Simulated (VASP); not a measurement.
From an unnamed-code input to VASP: CuCl (zincblende)

Unnamed-code input

```yaml
crystal:
  lattice:
    - [0.0, 2.6787561796, 2.6787561796]
    - [2.6787561796, 0.0, 2.6787561796]
    - [2.6787561796, 2.6787561796, 0.0]
  atoms:
    - { symbol: Cu, position: [0.0, 0.0, 0.0] }
    - { symbol: Cl, position: [0.25, 0.25, 0.25] }
kpoints:
  mp_grid: { grid: [8, 8, 8] }
  band_path:
    path:
      - [0.0, 0.0, 0.0]
      - [-0.5, -0.5, 0.0]
      - [-0.375, -0.375, 0.25]
      - [-0.375, 0.0, 0.375]
      - [0.0, 0.0, 0.5]
      - [-0.5, -0.25, 0.25]
    npoints: 1
hamiltonian:
  xc: pbe
scf:
  occupations: { method: fermi_dirac, width: 0.02 }
  n_extra_bands: 4
output:
  forces: true
  stress: true
  eigenvalues: true
  write_density: true
  write_potential: true
  elf: true
  volumetric_format: npy
```

Q: Write VASP inputs for this cell and level of theory.

A: 

INCAR

```
NBANDS = 16
PREC = Accurate
LCHARG = .TRUE.
ENCUT = 520
LWAVE = .FALSE.
EDIFF = 1E-7
NELM = 120
ISIF = 2
LELF = .TRUE.
LREAL = .FALSE.
ISMEAR = -1
GGA = PE
SIGMA = 0.02
LASPH = .TRUE.
NSW = 0
IBRION = -1
```

KPOINTS

```
KPOINTS created by Atomic Simulation Environment
0
Gamma
8 8 8
0 0 0
```

KPOINTS_OPT

```
special points
6
Reciprocal
0.0000000000 0.0000000000 0.0000000000 1
-0.5000000000 -0.5000000000 0.0000000000 1
-0.3750000000 -0.3750000000 0.2500000000 1
-0.3750000000 0.0000000000 0.3750000000 1
0.0000000000 0.0000000000 0.5000000000 1
-0.5000000000 -0.2500000000 0.2500000000 1
```

POSCAR

```
Cu Cl
 1.0000000000000000
    -0.0000000000000000    2.6787561796253239    2.6787561796253239
     2.6787561796253239   -0.0000000000000000    2.6787561796253239
     2.6787561796253239    2.6787561796253239   -0.0000000000000000
 Cu  Cl
   1   1
Cartesian
 -0.0000000000000000  0.0000000000000000 -0.0000000000000000
  1.3393780898126619  1.3393780898126619  1.3393780898126619
```

VASP ran with the recommended PBE PAW datasets (18 valence electrons in the cell). Other inputs would serve too.

|  | unnamed code | VASP |
| --- | --- | --- |
| gap between bands v and c | 0.60 eV | 0.60 eV |
| least direct gap | 0.60 eV | 0.60 eV |
| pressure | 2.0 GPa | 2.1 GPa |

The two codes use different PAW datasets and cutoffs. VASP's cell holds 18 valence electrons and the unnamed code's 26. The unnamed code's stress includes a Pulay correction; VASP's doesn't.

The PBE single point behind this (2 atoms in its input) needed 14 s of wall time on one MPI rank of Intel Xeon Platinum 8488C. Command: `mpirun -np 1 vasp_std`. The host was shared with other jobs, which can slow a run.
